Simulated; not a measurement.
The elements of this relaxed trial crystal are hidden behind letters.

```
lattice vectors (Å)
   3.0298    0.0000    0.0000
  -1.5149    2.6239    0.0000
   0.0000    0.0000   15.7764
fractional positions
X 0.3333 0.6667 0.7500
X 0.6667 0.3333 0.2500
Z 0.3333 0.6667 0.0803
Z 0.3333 0.6667 0.4197
Z 0.6667 0.3333 0.9197
Z 0.6667 0.3333 0.5803
Q 0.0000 0.0000 0.6605
Q 0.0000 0.0000 0.0000
Q 0.0000 0.0000 0.3395
Q 0.0000 0.0000 0.8395
Q 0.0000 0.0000 0.1605
Q 0.0000 0.0000 0.5000
```

All numbers below come from an electronic-structure code, DFT PBE, scalar-relativistic, plane waves, PAW. The final run on the 12-atom cell used 420 eV, a Γ-centred 12×12×4 mesh, 0.10 eV smearing and no spin polarisation.

```
Space group                                 : P6_3/mmc (No. 194)
Conventional cell                           : a = 3.030 Å, c = 15.776 Å
Volume per atom                             : 10.45 Å³
Density                                     : 6.06 g/cm³
Formation energy                            : −1.57 eV/atom
Gap on the 12×12×4 mesh of the 12-atom cell : 0 eV (a metal)
```

Energies are uncorrected and count from the elements' standard states at the same level.

Question: X is a d-block element of period 5, Z is a d-block element of period 4 and Q is a p-block element of period 2. Which elements are they?

Answer: X = Zr, Z = Ti, Q = N, so the formula is ZrTi2N3. Density times volume gives a mean mass of 6.06 × 10.45/1.6605 = 38.1 u per atom, and this set has 38.2 u. Around Zr lie 6 N at 2.25 Å, 6 Zr at 3.03 Å and 6 Ti at 3.20 Å; around Ti lie 6 N at 2.16 Å, 9 Ti at 3.03–3.08 Å and 3 Zr at 3.20 Å; N on a site of symmetry 3m has 3 Ti at 2.16 Å, 3 Zr at 2.25 Å and 1 N at 2.53 Å; 1 more site not described. Other sets within the hints have nearly the same mass, so mass alone doesn't settle it; this one was computed.

A structure relaxed within its symmetry needn't be a true minimum. Another cell of ZrTi2N3 relaxed alike, in I4/mmm, lies 89 meV/atom lower, so this cell isn't the stable form at this level.

Wall time of the runs, where recorded: PBE single point (12 atoms), 19 s; PBE cell relaxation (3 runs, 6 to 12 atoms), 1.7 to 3.2 min each. They ran on one thread of Intel Xeon Platinum 8488C (Sapphire Rapids). Launch command: `dft run input.yaml --threads 1 --pin off --max-ram 2560MiB --backend cpu --events-out ev --progress --plain --runs-dir out`. The times give a sense of scale, and aren't a controlled comparison. The hosts were shared, and the program was a development build.
